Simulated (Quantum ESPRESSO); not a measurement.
Crystal: TiS.

```xyz
2
Lattice="3.2476 0.0000 0.0000 0.0000 3.2476 0.0000 0.0000 0.0000 3.2476" Properties=species:S:1:pos:R:3 pbc="T T T"
Ti    0.0000    0.0000    0.0000
S     1.6238    1.6238    1.6238
```

The cell comes from a database or a generator and needn't be the stable form of this composition.

| Property | Result |
| --- | --- |
| Program | Quantum ESPRESSO 7.5 |
| Task | Hubbard U by linear response |
| Functional | PBEsol |
| Potentials or basis | GBRV 1.5 PBEsol |
| Cutoff | 612 eV |
| Density cutoff | 4898 eV |
| k mesh | 6 × 6 × 6 |
| Occupations | cold, width 0.2 eV |
| Spin | no spin polarisation |
| Hubbard terms | Ti d U = 4.0 eV |
| Start of the occupations | default |
| Hubbard projectors | atomic |
| Mixing beta | 0.3 |
| Most SCF iterations | 120 |
| SCF threshold | 4e-10 Ry |
| q mesh | 3 × 3 × 3 |

**Question.** What Hubbard parameters does linear response give?

**Answer.** U = 4.72 eV on Ti 3d. The values belong to these projectors, potentials and this ground state, and don't carry over to other codes.

Hubbard U from linear response:
| site | manifold | U (eV) |
| --- | --- | --- |
| 1 | Ti-3d | 4.72 |
On the first site the bare response is -1.177 and the screened one -0.178 eV⁻¹.

Eigenvalues of the final occupation matrices:
```
   site  spin  trace               eigenvalues
Ti 1 3d  each   1.43  0.15 0.15 0.15 0.49 0.49
```

Caveat: the k mesh is coarse; U without spin polarisation on a metal has little footing.

Cost: a run of the Quantum ESPRESSO calculation behind this (2 atoms in its input) took 4.8 min of wall time on one thread of Arm Neoverse V2. The host was shared with other jobs, which can slow a run.
